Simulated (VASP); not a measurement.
# BN: convergence, band structure

BN, P6_3mc (no. 186), 4 atoms in the cell. SCAN; PAW potentials N, B (PBE set). VASP 6.6.1.

Wanted: band energies at the path's corners within 0.02 eV; gap on the path within 0.01 eV.

What the run is for: bands; Route: KPOINTS_OPT.

Caution: the series after EDIFF ran at its loose choice, so their scatter is partly unfinished convergence.

Band energies at the path's corners: the two highest filled and two next bands alone, counted from the valence top.

POSCAR:
```
BN
1.0
    2.5539396017      0.0000000000      0.0000000000
   -1.2769698009      2.2117765748      0.0000000000
    0.0000000000      0.0000000000      4.2268550000
N B
2 2
Direct
    0.3333333333      0.6666666667      0.1252760000
    0.6666666667      0.3333333333      0.6252760000
    0.3333333333      0.6666666667      0.4997240000
    0.6666666667      0.3333333333      0.9997240000
```

The series start from Plane-wave cutoff (eV): 460; k-point mesh: 8 × 8 × 4; k points a path segment: 12; Electronic threshold (eV): 1e-6; Bands in all (NBANDS): 22; Aspherical gradient terms in the spheres (LASPH): yes. Each series keeps the choices made before it, and each single choice may use up half of a tolerance.

## Plane-wave cutoff (eV)

| Plane-wave cutoff (eV) | Band energies at the path's corners, largest deviation (eV) | Gap on the path (eV) |
|---|---|---|
| 320 | 0.105 | 5.743 |
| 400 | 0.042 | 5.676 |
| 460 | 0.012 | 5.723 |
| 520 | 0.003 | 5.717 |
| 640 (reference) | 0.000 | 5.717 |

Chosen: 520, the loosest value from which every tighter one stays within half of the tolerance.

## k-point mesh

| k-point mesh | Band energies at the path's corners, largest deviation (eV) | Gap on the path (eV) |
|---|---|---|
| 3 × 3 × 2 | 0.053 | 5.664 |
| 4 × 4 × 2 | 0.016 | 5.702 |
| 5 × 5 × 3 | 0.005 | 5.713 |
| 6 × 6 × 4 | 0.001 | 5.716 |
| 8 × 8 × 4 | 0.000 | 5.717 |
| 10 × 10 × 5 | 0.000 | 5.717 |
| 12 × 12 × 7 | 0.000 | 5.717 |
| 15 × 15 × 8 (reference) | 0.000 | 5.717 |

Chosen: 5 × 5 × 3.

## k points a path segment

| k points a path segment | Band energies at the path's corners, largest deviation (eV) | Gap on the path (eV) | Time (s) |
|---|---|---|---|
| 5 | 0.000 | 5.713 | 33 |
| 8 | 0.000 | 5.713 | 37 |
| 12 | 0.000 | 5.713 | 46 |
| 20 | 0.000 | 5.713 | 72 |
| 32 (reference) | 0.000 | 5.713 | 112 |

Chosen: 5.

## Electronic threshold (eV)

| Electronic threshold (eV) | Band energies at the path's corners, largest deviation (eV) | Gap on the path (eV) | Time (s) |
|---|---|---|---|
| 0.001 | 0.005 | 5.717 | 27 |
| 0.0001 | 0.002 | 5.714 | 28 |
| 1e-5 | 0.000 | 5.713 | 34 |
| 1e-6 | 0.000 | 5.713 | 33 |
| 1e-7 (reference) | 0.000 | 5.712 | 40 |

Chosen: 0.001.

## Bands in all (NBANDS)

| Bands in all (NBANDS) | Band energies at the path's corners, largest deviation (eV) | Gap on the path (eV) | Time (s) |
|---|---|---|---|
| 10 | 0.262 | 5.711 | 17 |
| 11 | 0.008 | 5.711 | 21 |
| 12 | 0.008 | 5.710 | 21 |
| 14 | 0.001 | 5.713 | 21 |
| 22 | 0.004 | 5.717 | 27 |
| 32 (reference) | 0.000 | 5.714 | 34 |

Chosen: 11.

All of these runs have EDIFF = 0.001, as chosen above, so part of the differences may be unfinished self-consistency or another electronic state.

## Aspherical gradient terms in the spheres (LASPH)

| Aspherical gradient terms in the spheres (LASPH) | Band energies at the path's corners, largest deviation (eV) | Gap on the path (eV) | Time (s) |
|---|---|---|---|
| yes | 0.000 | 5.711 | 21 |
| no | 0.005 | 5.709 | 13 |

Chosen: no, the fastest of those that stay within half of the tolerance.

## All choices together

| Input | Band energies at the path's corners, largest deviation (eV) | Gap on the path (eV) | Time (s) |
|---|---|---|---|
| the program's defaults (naive) | 0.051 | 5.670 | 11 |
| chosen settings | 0.010 | 5.709 | 13 |
| reference settings throughout | 0.000 | 5.717 | 491 |

The tolerance is met.

## The input

INCAR:
```
METAGGA = SCAN
ISMEAR = 0
SIGMA = 0.03
LWAVE = F
LCHARG = F
NBANDS = 11
PREC = Accurate
LASPH = F
LREAL = F
ALGO = Normal
EDIFF = 0.001
NELM = 120
GGA_COMPAT = F
ENCUT = 520
EFERMI = MIDGAP
LMIXTAU = T
```

KPOINTS:
```
Automatic mesh
0
Gamma
  5 5 3
  0 0 0
```

KPOINTS_OPT:
```
path GMKGALHA,LM,KH
5
line-mode
reciprocal
 0.0000000000  0.0000000000  0.0000000000  G
 0.5000000000  0.0000000000  0.0000000000  M

 0.5000000000  0.0000000000  0.0000000000  M
 0.3333333333  0.3333333333  0.0000000000  K

 0.3333333333  0.3333333333  0.0000000000  K
 0.0000000000  0.0000000000  0.0000000000  G

 0.0000000000  0.0000000000  0.0000000000  G
 0.0000000000  0.0000000000  0.5000000000  A

 0.0000000000  0.0000000000  0.5000000000  A
 0.5000000000  0.0000000000  0.5000000000  L

 0.5000000000  0.0000000000  0.5000000000  L
 0.3333333333  0.3333333333  0.5000000000  H

 0.3333333333  0.3333333333  0.5000000000  H
 0.0000000000  0.0000000000  0.5000000000  A

 0.5000000000  0.0000000000  0.5000000000  L
 0.5000000000  0.0000000000  0.0000000000  M

 0.3333333333  0.3333333333  0.0000000000  K
 0.3333333333  0.3333333333  0.5000000000  H
```

Commands:
```
cat potpaw_PBE.64/N/POTCAR potpaw_PBE.64/B/POTCAR > POTCAR
mpirun -np 1 vasp_std > vasp.out
```

Limits: SCAN gaps are mostly well below measured ones; 5 points a segment give these numbers, but are too few to draw the bands.

The chosen input took VASP 6.6.1 13 s on 1 core (Intel Xeon 6975P-C (Granite Rapids)), a shared host.

## An input that fails: damping step far too long

It ends without the result that was asked for.

Changes against the starting input:
```
- ALGO = Normal
- NELM = 120
+ ALGO = Damped
+ NELM = 54
+ TIME = 4.0
```
